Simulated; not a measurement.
EuN: energy less free atoms and pressure against volume per atom

Periodic Kohn-Sham DFT of a crystal at fixed atoms; pressure and stress are positive in compression; the energy is the free energy less that of spherical unpolarised free atoms; site moments are those in the method's own spheres, positive along +z. The results are calculated, by an electronic-structure code.

Cell of the first row (space group F-43m, No. 216):
```
CELL_PARAMETERS angstrom
0.00000 2.63970 2.63970
2.63970 0.00000 2.63970
2.63970 2.63970 0.00000
ATOMIC_POSITIONS crystal
Eu 0.00000 0.00000 0.00000
N 0.25000 0.25000 0.25000
```

Settings of every row: method all-electron LAPW; functional PBE; relativity scalar; k mesh 12x12x12; filling fermi-dirac; smearing width 0.08 eV; basis error target 0.25 meV/atom; nucleus gaussian.

Atom:
```
element  start moment (bohr magneton)
     Eu                             7
      N                             0
```

Limits: no spin-orbit coupling on heavy atoms; open f shell, the state may not be the lowest; the cell comes from a prototype or a list of computed structures and needn't be the stable phase; with one magnetic atom in the cell only parallel moments are possible.

```
row  volume per atom (Å³)  energy less free atoms (eV/atom)  pressure (GPa)
  1                18.394                                 ?               ?
  2                18.971                          -10.0987           2.847
  3                19.558                           -10.104           0.137
  4                20.144                          -10.1002          -2.179
  5                20.731                          -10.0885          -4.157
```

Cell moment is 6 bohr magneton in every row.

Question: what energy less free atoms and pressure should row 1 give?

Worked fit of energy less free atoms. Take u = (V_r/V)^(2/3) − 1 with V_r = 19.851 Å³ an atom, which is twice the finite (Eulerian) strain; such expansions in the strain, on which the Birch-Murnaghan equation of state is built, carry the rest volume and the bulk modulus. The shown rows have u = 0.03069, 0.00996, -0.00972, -0.0285. Least squares give energy less free atoms = −10.10315 − 0.1966 × u + 11.139 × u² eV/atom; a straight line predicts inner rows, each left out in turn, worse (root mean square 0.0062 against 1.9e-05 eV/atom). All shown rows lie on it to the printed digit. The withheld row has u = 0.05213, so the fit gives −10.10315 − 0.1966 × (0.05213) + 11.139 × (0.05213)² = -10.0831 eV/atom.

The calculation gave -10.083 eV/atom. The fit lies 0.0001 eV/atom (0.48 % of the column's range) below it, one unit of the last digit. This row lies beyond the range of the fit.

Worked fit of pressure. Take u = (V_r/V)^(2/3) − 1 with V_r = 19.851 Å³ an atom, which is twice the finite (Eulerian) strain; such expansions in the strain, on which the Birch-Murnaghan equation of state is built, carry the rest volume and the bulk modulus. The shown rows have u = 0.03069, 0.00996, -0.00972, -0.0285. Least squares give pressure = −1.0663 + 117.623 × u + 322.12 × u² GPa; a straight line predicts inner rows, each left out in turn, worse (root mean square 0.18 against 0.00039 GPa). All shown rows lie on it to the printed digit. The withheld row has u = 0.05213, so the fit gives −1.0663 + 117.623 × (0.05213) + 322.12 × (0.05213)² = 5.941 GPa.

The calculation gave 5.957 GPa. The fit lies 0.016 GPa (0.16 % of the column's range) below it; its largest miss of a shown row is 0.000 GPa. This row lies beyond the range of the fit.

Time and hardware: 5 timed runs behind this (inputs of 2 atoms) took 1.8 to 1.9 min of wall time each (median 1.8 min), on one thread (processor not recorded). Launch command: `dft run input.yaml --threads 1 --pin off --max-ram 3072MiB --backend cpu --events-out ev --progress --plain --runs-dir out`. The program was a development build.
